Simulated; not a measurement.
# What settings do to one calculation: Li started on a Mg site next to Li started on a Mg site in spinel MgGa2O4, 14 atoms, charge −1

unnamed code (PAW, plane waves), atoms fixed. The base input:

```yaml
crystal:
  lattice:
    - [0.000000, 4.179984, 4.179984]
    - [4.179984, 0.000000, 4.179984]
    - [4.179984, 4.179984, 0.000000]
  atoms:
    - { symbol: Li, position: [0.126514, 0.112496, 0.134958], spin: 0.1 }
    - { symbol: Li, position: [0.876510, 0.888521, 0.875600], spin: 0.1 }
    - { symbol: Ga, position: [0.494793, 0.476231, 0.509690] }
    - { symbol: Ga, position: [0.508473, 0.462790, 0.025860] }
    - { symbol: Ga, position: [0.520578, 0.979855, 0.502190] }
    - { symbol: Ga, position: [0.009298, 0.491180, 0.499127] }
    - { symbol: O, position: [0.281924, 0.263273, 0.262757], spin: 0.1 }
    - { symbol: O, position: [0.248980, 0.264732, 0.697334], spin: 0.1 }
    - { symbol: O, position: [0.252186, 0.704884, 0.247324], spin: 0.1 }
    - { symbol: O, position: [0.725735, 0.246941, 0.254811], spin: 0.1 }
    - { symbol: O, position: [0.754777, 0.718261, 0.286115], spin: 0.1 }
    - { symbol: O, position: [0.754597, 0.754627, 0.737493], spin: 0.1 }
    - { symbol: O, position: [0.739599, 0.311474, 0.714663], spin: 0.1 }
    - { symbol: O, position: [0.317355, 0.744696, 0.707942], spin: 0.1 }
kpoints:
  mp_grid: { grid: [2, 2, 2], shift: [0.5, 0.5, 0.5] }
hamiltonian:
  xc: pbesol
total_charge: -1
magnetization:
  spin_polarized: true
scf:
  occupations: { method: fermi_dirac, width: 0.01 }
output:
  forces: true
  eigenvalues: true
  populations: true
  charged_corrections: { epsilon: 9.5 }
```

Command:

```sh
dft run in.yaml --threads 8 --pin off --max-ram 13300MiB --runs-dir r --events-out ev --progress --plain
```

It converged in 20 iterations and 2.5 s of wall time on a shared host; largest force component 2.87 eV/Å. The cutoff was the default, 420 eV. The base isn't a converged reference: it has few k points, and its atoms are unrelaxed. Each run below changes the keys shown and caps the iterations.

```csv
run,changed,ending,iterations,free energy less the base (meV per atom),rms change of forces (eV/Å),change of pressure (GPa),"wall time (s, shared host)"
1,"dispersion d3bjatm, max_iter 50",converged,20,other zero,0.002,–,2.9 CPU
2,"xc hf, max_iter 50",converged,184,other zero,1.883,–,90 CPU
3,"mixing algorithm broyden, max_iter 50",converged,19,0.0,0.000,–,2.6 CPU
4,"xc revpbe, max_iter 100, k points a 3×3×3 mesh centred on Γ",converged,24,other zero,0.340,–,6.2 CPU
5,"ecutrho_ratio 2, max_iter 50",converged,20,-8.8,0.013,–,2.2 CPU
6,"initial_magnetization 1, xc hf, mixing algorithm linear, max_iter 70",refused,–,–,–,–,–
7,max_iter 9,not converged,–,–,–,–,–
8,"max_iter 14, xc_grid 1 (2 is the default)",not converged,–,–,–,–,–
```

«Other zero»: another functional, charge or dispersion term moves the zero of energy, so the difference says nothing of accuracy.

Runs with exact exchange count the iterations of all their loops.

Which changes leave the result alone, and which of the same physical model moves the forces most?

The forces move by under 0.002 eV/Å in run 3. Run 5 (ecutrho_ratio 2, max_iter 50) moves them most among the runs with the same functional, charge and dispersion term, by 0.013 eV/Å.

Why did some runs give no result?

- run 6: YAML parse error: error: line 32 column 24: unknown variant `linear`, expected one of auto, anderson, broyden, msr1
- run 7: did not converge after 9 iterations: dr2 = 1.54e-2 (threshold 1.00e-7), under the density mixer `msr1`, which `scf.mixing.algorithm: auto` chose by the deck's other keys (type `scf.mixing.algorithm: msr1` to keep it);
- run 8: did not converge after 14 iterations: dr2 = 4.32e-6 (threshold 1.00e-7), under the density mixer `msr1`, which `scf.mixing.algorithm: auto` chose by the deck's other keys (type `scf.mixing.algorithm: msr1` to keep it);

Hardware used for the timed runs behind this: 8 threads of Intel Xeon 6975P-C. The machines were shared, and the program was a development build.
